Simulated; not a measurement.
Elements on the sites of an ideal wurtzite lattice, at a guessed lattice constant:

```
CELL_PARAMETERS angstrom
0.00000 0.00000 5.26447
0.00000 5.62859 0.00000
-8.12418 -2.81430 0.00000
ATOMIC_POSITIONS crystal
Be 0.00000 0.73333 0.80000
Be 0.00000 0.13333 0.60000
Be 0.50000 0.46667 0.60000
Be 0.50000 0.26667 0.20000
Be 0.50000 0.86667 0.40000
Be 0.50000 0.06667 0.80000
Be 0.50000 0.66667 0.00000
O 0.37800 0.53333 0.40000
O 0.37800 0.13333 0.60000
O 0.37800 0.33333 0.00000
O 0.87800 0.06667 0.80000
O 0.87800 0.66667 0.00000
Zn 0.00000 0.33333 0.00000
Zn 0.00000 0.93333 0.20000
Se 0.37800 0.73333 0.80000
Se 0.37800 0.93333 0.20000
Se 0.87800 0.46667 0.60000
Se 0.87800 0.26667 0.20000
Se 0.87800 0.86667 0.40000
Cd 0.00000 0.53333 0.40000
```

Cell and atoms were relaxed without symmetry on coarser meshes and computed once more. Method: DFT PBEsol, scalar-relativistic, plane waves, PAW.

Cutoff 420 eV; k points 4×5×3 on the computed 20-atom cell (Γ-centred); Gaussian smearing, width 0.02 eV; no spin polarisation.

The relaxation ran on 2×2×2 (shifted) and then 3×4×2 k points with a smearing of 0.1 eV, from sites shaken by 0.02 Å.

**Question.** What does the relaxation give?

**Answer.** A volume of 13.60 Å³/atom and a gap on the mesh of 1.54 eV. It lies 1.32 eV/atom below the elements' standard states (static lattices, no corrections for gases). The atoms leave their sites by 0.55 Å (root mean square) and 0.94 Å at most, and the cell stretches by up to 12.1 % at fixed volume, so the lattice hasn't survived.

```yaml
crystal:
  lattice:
    - [-0.34142, -0.19008, 5.49352]
    - [0.08664, 5.43214, -0.20325]
    - [-9.20686, -2.84074, 0.62776]
  atoms:
    - { symbol: Be, position: [0.95209, 0.80894, 0.82757] }
    - { symbol: Be, position: [0.01978, 0.11546, 0.63110] }
    - { symbol: Be, position: [0.43038, 0.39244, 0.58234] }
    - { symbol: Be, position: [0.51131, 0.29251, 0.29130] }
    - { symbol: Be, position: [0.44346, 0.84487, 0.47835] }
    - { symbol: Be, position: [0.59673, 0.12133, 0.83556] }
    - { symbol: Be, position: [0.56388, 0.63023, 0.97386] }
    - { symbol: O, position: [0.41737, 0.50434, 0.43805] }
    - { symbol: O, position: [0.30839, 0.10730, 0.57647] }
    - { symbol: O, position: [0.44539, 0.35167, 0.92814] }
    - { symbol: O, position: [0.88895, 0.07628, 0.79440] }
    - { symbol: O, position: [0.85333, 0.69099, 0.96186] }
    - { symbol: Zn, position: [0.09312, 0.38274, 0.92384] }
    - { symbol: Zn, position: [0.95637, 0.88495, 0.16109] }
    - { symbol: Se, position: [0.35656, 0.76269, 0.79359] }
    - { symbol: Se, position: [0.37848, 0.88092, 0.20470] }
    - { symbol: Se, position: [0.83857, 0.47354, 0.64432] }
    - { symbol: Se, position: [0.85524, 0.30326, 0.14716] }
    - { symbol: Se, position: [0.82790, 0.92145, 0.42353] }
    - { symbol: Cd, position: [0.02158, 0.48404, 0.39265] }
```

The gap is read on a mesh, which can miss the band edges, so it can be too wide.

Cost: 2 runs of about 3.1 core-minutes in all (earlier runs that led there not counted), on AMD EPYC 9R45 (Zen 5) (shared hosts).